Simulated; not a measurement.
## Two states of K$_{2}$NiCl$_{4}$O$_{2}$

```xyz
9
Lattice="-3.4397 3.4698 4.3615 3.5623 -3.5756 4.5440 3.4301 3.5659 -4.4460" Properties=species:S:1:pos:R:3 pbc="T T T"
Ni    3.4093    3.3637    4.3367
O     3.4626    3.4598   -2.6303
O     0.0452    0.1067    6.9240
K     0.0256    3.6436    2.1175
K     3.5124   -0.0729    2.5420
Cl    1.6286    1.5545    0.1728
Cl    5.2914    1.5426   -0.0060
Cl    1.8195    1.9773    4.3543
Cl   -1.8986    1.9351    4.5020
```

Method: PBE; PAW, plane waves to 420 eV, 4×3×4 (shifted by 0.5, 0.5, 0.5 steps) mesh, fermi-dirac occupations (width 0.1 eV), atoms fixed.

State A: no moments (no spin polarisation). State B: O2 down, O3 down (collinear spin).

Problem. Which state is lower, and how do they differ?

Solution. State B is lower by 60.8 meV an atom at zero smearing; in free energy at this smearing B lies -51.9 meV an atom from A.

```csv
state,free energy (meV/atom),largest moment in a small sphere (μB),net moment (μB/cell),gap on mesh (eV),pressure (GPa),largest force (eV/Å)
A,51.9,0.00,0.00,metal,-1.5,2.99
B,0.0,0.84,2.34,metal,-1.0,2.94
```

Origin: a cell with some sites substituted, so it need not be a known compound. Caveats: semilocal functionals often miss the gap of such magnets; the k mesh is coarse if the cell is a metal; atoms or cell far from equilibrium.

Time and hardware: of two timed runs behind this (inputs of 9 atoms), the shorter needed 8.7 s of wall time and the longer 49 s, on 2 threads (processor not recorded). Launch command: `dft run input.yaml --threads 2 --pin off --max-ram 5120MiB --backend cpu --events-out ev --progress --plain --runs-dir out`. The program was a development build.
